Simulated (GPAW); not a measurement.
Runs of GPAW 26.7.0 on CsRe. It takes space group F-43m (No. 216, cubic). Conventional cell: a = 6.845 Å, b = 6.845 Å, c = 6.845 Å, α = 90.00°, β = 90.00°, γ = 90.00°. Cs (site symmetry -43m) is surrounded by 4 Re at 2.96 Å. Re (site symmetry -43m) is surrounded by 4 Cs at 2.96 Å. The cell was built by a generator and needn't be a form met in nature.

| level | potentials or basis | eigensolver | pressure (GPa) |
| --- | --- | --- | --- |
| BLYP | PAW data sets generated in the run's folder for this functional, pw | davidson | 2.0 |
| LDA | the program's PAW data sets (release 1.2.1) made for this functional, pw | - | (a) |
| PBEsol | PAW data sets generated in the run's folder for this functional, pw | - | -3.2 |
| revPBE | the program's PAW data sets (release 1.2.1) made for this functional, pw | - | (b) |
| RPBE | the program's PAW data sets (release 1.2.1) made for this functional, pw | - | 0.2 |
| r2SCAN | GPAW PAW data sets (gpaw-data 1.2.1), pw | - | -1.5 |

Alike in all rows: task band structure; no spin polarisation; cell as given; k mesh 7 × 7 × 7; cutoff (eV) 600; smearing fermi-dirac 0.05 eV.

Task: Fill in the values left out.

Result: (a) -4.1; (b) -0.1.

Caveats: the PAW data sets were made with another functional, which shifts forces and pressure a little (some runs).

Runs at the PBE level aren't shown here.

Wall times with 2 atoms in the input: RPBE band structure, 1.7 min; revPBE band structure, 1.7 min; LDA band structure, 1.7 min; PBEsol band structure, 1.7 min; BLYP band structure, 1.9 min; r2SCAN band structure, 5.4 min. They ran on one thread of Arm Neoverse V2. This isn't a like-for-like benchmark. The hosts were shared with other jobs, which can slow a run.
